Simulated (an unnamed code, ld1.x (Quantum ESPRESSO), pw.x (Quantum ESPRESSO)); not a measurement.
magnesium (Mg): does the TM potential hold in the solid?

ld1.x (Quantum ESPRESSO) 7.5 input, shortened:

```
&input
   title='Mg', zed=12., rel=1, dft='PBE', iswitch=3,
   config='[Ne] 3s1.5 3p0.5 3d-2'
 /
 &inputp
   pseudotype=2, tm=.true., lloc=-1, rcloc=1.54,
   nlcc=.true., rcore=1.65
 /
3
3S  1  0   1.50   0.00  2.65  2.65  0.0
3P  2  1   0.50   0.00  3.20  3.20  0.0
3D  3  2  -2.00   0.30  3.05  3.05  0.0
 &test
   configts(1)='3s1.5 3p0.5'
 /
```

Atomic tests: cutoffs needed: 6 Ry and 12 Ry (the cutoffs (Ry, on a coarse ladder) from which the occupation-weighted sum of valence levels, in a spherical-Bessel basis at the reference potential, stays within 10 and 1 mRy of its value at 400 Ry); ghost test: no extra level below or beside the all-electron valence levels (s, p, d, f tested) (spherical-Bessel basis up to 400 Ry, 20 bohr box); largest excitation error: +15 meV (all-electron minus pseudo) for 3s0 3p1, out of 6 test configurations.

Crystal test: bcc Mg in pw.x 7.5, no spin, 13³ k-points, Fermi–Dirac smearing 0.01 Ry, cutoffs 50/200 Ry. The reference is all-electron LAPW (unnamed code) with the same functional, mesh and smearing; V0 and B0 come from Birch–Murnaghan fits to the pressures at five volumes. Errors are pseudo minus all-electron; Δ is the rms difference of the E(V) curves that follow from these fits, minima aligned, over ±6 % about the mean V0. Mesh and smearing are coarse, so the numbers serve the comparison and aren't converged zero-temperature values; the lattice is a test structure that the element need not adopt.

All-electron: a0 = 3.583 Å (V0 = 22.99 Å³/atom), B0 = 34.7 GPa.

Question: How far does the potential miss the all-electron equation of state?

Answer: mean pressure error (GPa): -0.44; a0 (Å): 3.567; a0 error (%): -0.42; B0 error (%): -0.1; Δ (meV/atom): 2.2. The largest radius (3.20 bohr) exceeds half the bond length (2.93 bohr), so the spheres overlap, which is one possible source of error among others.

| V (Å³/atom) | P all-electron (GPa) | P pseudo (GPa) |
| --- | --- | --- |
| 21.727 | 2.20 | 1.66 |
| 22.298 | 1.13 | 0.65 |
| 22.870 | 0.19 | -0.25 |
| 23.442 | -0.65 | -1.04 |
| 24.014 | -1.38 | -1.74 |

Question: At the middle volume, how do free energy and pressure move when the wave cutoff is lowered (ecutrho kept at four times it)?

Answer:

| cutoff (Ry) | shift of F (meV/atom) | shift of P (GPa) |
| --- | --- | --- |
| 22 | +3.4 | -0.02 |
| 30 | +1.5 | -0.01 |
| 40 | +0.5 | -0.00 |

Input at the middle volume:

```
&control
  calculation='scf', prefix='x', pseudo_dir='./', outdir='./tmp', tstress=.true., disk_io='low'
/
&system
  ibrav=0, nat=1, ntyp=1, ecutwfc=50, ecutrho=200, nbnd=8,
  occupations='smearing', smearing='fd', degauss=0.01
/
&electrons
  conv_thr=1e-09, mixing_beta=0.4, electron_maxstep=70
/
ATOMIC_SPECIES
Mg 1.0 Mg.UPF
CELL_PARAMETERS angstrom
  -1.78814222 1.78814222 1.78814222
  1.78814222 -1.78814222 1.78814222
  1.78814222 1.78814222 -1.78814222
ATOMIC_POSITIONS crystal
Mg 0.0000 0.0000 0.0000
K_POINTS automatic
13 13 13 0 0 0
```

```bash
pw.x < Mg.scf.in > Mg.scf.out
```

Lines of the output:

```
Message from routine setup:
     using ibrav=0 with symmetry is DISCOURAGED, use correct ibrav instead
     lattice parameter (alat)  =       5.8528  a.u.
     unit-cell volume          =     154.3344 (a.u.)^3
     number of electrons       =         2.00
     number of Kohn-Sham states=            8
     kinetic-energy cutoff     =      50.0000  Ry
     charge density cutoff     =     200.0000  Ry
     scf convergence threshold =      1.0E-09
     Exchange-correlation= PBE
     number of k points=    84  Fermi-Dirac smearing, width (Ry)=  0.0100
     iteration #  1     ecut=    50.00 Ry     beta= 0.40
     total energy              =      -2.41709734 Ry
     estimated scf accuracy    <       0.00337890 Ry
     iteration #  2     ecut=    50.00 Ry     beta= 0.40
     total energy              =      -2.41668730 Ry
     estimated scf accuracy    <       0.00114772 Ry
     iteration #  3     ecut=    50.00 Ry     beta= 0.40
     total energy              =      -2.41670887 Ry
     estimated scf accuracy    <       0.00000009 Ry
     iteration #  4     ecut=    50.00 Ry     beta= 0.40
     total energy              =      -2.41670983 Ry
     estimated scf accuracy    <       0.00000010 Ry
     iteration #  5     ecut=    50.00 Ry     beta= 0.40
     total energy              =      -2.41670983 Ry
     estimated scf accuracy    <          8.0E-09 Ry
     iteration #  6     ecut=    50.00 Ry     beta= 0.40
     the Fermi energy is     3.6642 ev
!    total energy              =      -2.41670983 Ry
     estimated scf accuracy    <          3.5E-11 Ry
     smearing contrib. (-TS)   =      -0.00215265 Ry
     The total energy is F=E-TS. E is the sum of the following terms:
     one-electron contribution =       1.29136375 Ry
     hartree contribution      =       0.00387973 Ry
     xc contribution           =      -1.55583394 Ry
     ewald contribution        =      -2.15396673 Ry
     convergence has been achieved in   6 iterations
          total   stress  (Ry/bohr**3)                   (kbar)     P=       -2.52
```

The run at the middle volume (84 k-points, 6 iterations) took about 7.4 s on one core of a shared host (Neoverse-V1, 32 threads, 247 GiB, load 18).
